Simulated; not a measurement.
All numbers below come from DFT PBE, scalar-relativistic, plane waves, PAW. All cells share a 420 eV cutoff and Γ-centred k meshes spaced at most about 0.3 Å⁻¹ (about 0.25 or finer for metals, 2π included). No spin polarisation.

These are static total energies at zero pressure.

Two relaxed structures of BaPt4I:

A. Space group P-6m2 (No. 187), hexagonal, a = 5.974 Å, c = 4.287 Å. Around Ba lie 3 I at 3.45 Å, 3 Pt at 3.45 Å, 12 Pt at 3.68 Å and 2 Ba at 4.29 Å; Pt on a site of symmetry -6m2 is surrounded by 6 Pt at 2.70 Å, 3 I at 3.45 Å and 3 Ba at 3.45 Å; Pt on a site of symmetry mm2 is surrounded by 4 Pt at 2.70–2.84 Å, 2 I at 2.80 Å, 2 Pt at 3.13 Å and 4 Ba at 3.68 Å; around I lie 6 Pt at 2.80 Å, 3 Pt at 3.45 Å and 3 Ba at 3.45 Å.

B. Space group F-43m (No. 216), cubic, a = 7.968 Å. Ba is surrounded by 12 Pt at 3.30 Å and 4 I at 3.45 Å; Pt is surrounded by 6 Pt at 2.81–2.82 Å, 3 Ba at 3.30 Å and 3 I at 3.30 Å; around I lie 12 Pt at 3.30 Å and 4 Ba at 3.45 Å.

**Question.** Which form is favoured at zero pressure, and by what margin per atom?

**Answer.** A is lower, by 130 meV/atom. A has space group P-6m2 (No. 187), 22.1 Å³/atom and no gap on its mesh; B has space group F-43m (No. 216), 21.1 Å³/atom and no gap. Counting Ba or Pt atoms around I (for each partner element, those within 1.25 times its shortest distance or 1.15 times the sum of covalent radii, where it is the nearest in units of that sum or under 1.3; a plus sign parts groups by distance over the sum of covalent radii), A has I 9+3 and B has I 4+12. The lower one is the more open, so pressure narrows the difference. Both come from invented guesses.

Spin–orbit coupling, which can matter for I and Pt, is left out. A magnetic state wasn't ruled out in cells without spin, among them P-6m2, F-43m. Cells relaxed within their symmetry can be saddle points.
